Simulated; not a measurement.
A free-standing honeycomb monolayer of SiC was relaxed with 5 functionals, cell and atoms free, the symmetry of the start kept (meshes: PBE 12×12×1, r2SCAN 12×12×1, PBEsol 12×12×1, LDA 12×12×1, HSE06 6×6×1). All values are calculated for a non-magnetic cell, which may be hypothetical.

The PBEsol result:
```
Si C
1.0
     3.08536    0.00000    0.00000
    -1.54268    2.67200    0.00000
     0.00000    0.00000   24.60000
Si C
1 1
Direct
  0.33333 0.66667 0.33333
  0.66667 0.33333 0.33333
```
Periodic in the plane only; c spans the vacuum.

The sheet's in-plane cell has a = 3.085 Å, b = 3.085 Å (γ = 120.0°), and its outermost atoms lie 0.00 Å apart along the normal. Around Si lie 3 C at 1.78 Å; around C lie 3 Si at 1.78 Å.

(1) How does the cell change with HSE06?

(2) How does the cell change with PBE?

(3) Held at the r2SCAN cell, what mean stress do LDA and PBE find, and does its sign point to their own minimum?

## Answers

(1) a = 3.074 Å; the area differs by -0.7 % from PBEsol's. Si has 3 C at 1.78 Å; C has 3 Si at 1.78 Å.

(2) a = 3.097 Å; the area differs by +0.7 % from PBEsol's. Si is surrounded by 3 C at 1.79 Å; C is surrounded by 3 Si at 1.79 Å.

(3) Yes. LDA -0.96 N/m, and its relaxed area is -0.8 % from r2SCAN's; PBE +1.41 N/m, and its relaxed area is +1.2 % from r2SCAN's. Compression counts positive, so a positive stress asks for a larger cell.

Time and hardware: 7 timed runs behind this (inputs of 2 atoms) took 2.1 to 88 s of wall time each (median 13 s), on 2 threads of AMD EPYC 7R13 (Zen 3), plus one NVIDIA H100 GPU for 5 of the runs. Among them: LDA single point, 2.1 s on 2 threads; HSE06 relaxation, 88 s on one NVIDIA H100 GPU, with 2 threads. This isn't a like-for-like benchmark. The hosts were shared, and the program was a development build.
